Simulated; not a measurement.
The cell is LaScP2 as one 4-atom ordering (R-3m) on the rocksalt lattice; cell and atoms were relaxed with r2SCAN. Space group R-3m (No. 166), trigonal; conventional cell a = 4.039 Å, c = 19.661 Å, 23.15 Å³ an atom. Sc has 6 P at 2.74 Å; La has 6 P at 2.97 Å; P has 3 Sc at 2.74 Å and 3 La at 2.97 Å.

The questions ask for values computed with an electronic-structure code on this geometry. Non-magnetic throughout. Whether this structure exists isn't addressed.

Given (8×8×8 mesh): With PBE the bands overlap by 0.71 eV (counted from 1, band 16 peaks at Γ and band 17 bottoms out at F): no gap.

Task: Estimate the gap with PBE+SOC on 8×8×8.

Result: With PBE+SOC the bands overlap by 0.72 eV (counted from 1, band 32 peaks at Γ and band 33 bottoms out at F): no gap.

Task: Estimate the gap with r2SCAN on 8×8×8.

Result: r2SCAN gives no gap: the lowest nominally empty band dips 0.51 eV below the top of the last filled one (its bottom at F, the top at Γ), so the cell is a metal or semimetal at this level.

Task: What do these levels agree on?

Result: No level opens a gap, but no hybrid is among them, and semilocal functionals can close a real gap.

Only the levels marked +SOC include spin-orbit coupling.

Cost: 5 timed runs behind this (inputs of 4 atoms) needed 7.6 to 48 s of wall time each (median 24 s), on 2 threads of Arm Neoverse V1. For example: PBE band structure, 7.6 s; r2SCAN single point, 16 s; PBE relaxation, 24 s; r2SCAN relaxation, 25 s. The times give a sense of scale, and aren't a controlled comparison. The hosts were shared with other jobs. The program was a development build.
